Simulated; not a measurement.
The elements of this relaxed trial sheet are hidden behind letters. The sheet is periodic along a and b; c holds vacuum.

```
lattice vectors (Å)
   4.3333    0.0000    0.0000
   0.0000    4.3333    0.0000
   0.0000    0.0000   43.4292
fractional positions
X 0.0000 0.0000 0.2086
X 0.5000 0.5000 0.2086
Z 0.5000 0.5000 0.3500
Z 0.0000 0.0000 0.3500
Q 0.0000 0.5000 0.2486
Q 0.5000 0.0000 0.1691
Q 0.0000 0.5000 0.3170
Q 0.5000 0.0000 0.3830
```

The calculation used an electronic-structure code, DFT PBE+D3(BJ), scalar-relativistic, plane waves, PAW. Settings of the last relaxation (8-atom cell): 420 eV, 10×10×1 k points, Gaussian smearing of 0.10 eV, no spin polarisation.

- Layer group: p4mm (No. 55)
- In-plane cell: a = 4.333 Å, b = 4.333 Å, γ = 90.0°
- Area per atom: 2.35 Å²
- Thickness between the outermost nuclei: 9.29 Å
- Formation energy: +0.20 eV/atom
- Gap on the 10×10×1 mesh of the 8-atom cell: 0 eV (a metal)

Energies are uncorrected and count from the elements' standard states at the same level.

Q: X is a p-block element of period 5, Z is a p-block element of period 4 and Q is a p-block element of period 4. Which elements are they?

A: X = In, Z = Ga, Q = As, so the formula is InGaAs2. In at height 1.72 Å has 4 As at 2.76–2.78 Å and 4 In at 3.06 Å; Ga at height 7.86 Å has 4 As at 2.60 Å; As at height 3.45 Å has 4 In at 2.78 Å and 1 As at 2.97 Å. Other elements may fit the hints; this set was computed.

A structure relaxed within its symmetry needn't be a true minimum.

Wall time of the runs with 8 atoms in the input, where recorded: PBE+D3(BJ) single point, 54 s; PBE+D3(BJ) cell relaxation (3 runs), 9.6 to 20 min each. They ran on one thread of Intel Xeon at 2.5 GHz (Skylake/Cascade Lake). Launch command: `dft run input.yaml --threads 1 --pin off --max-ram 2560MiB --backend cpu --events-out ev --progress --plain --runs-dir out`. This isn't a like-for-like benchmark. The hosts were shared with other jobs. The program was a development build.
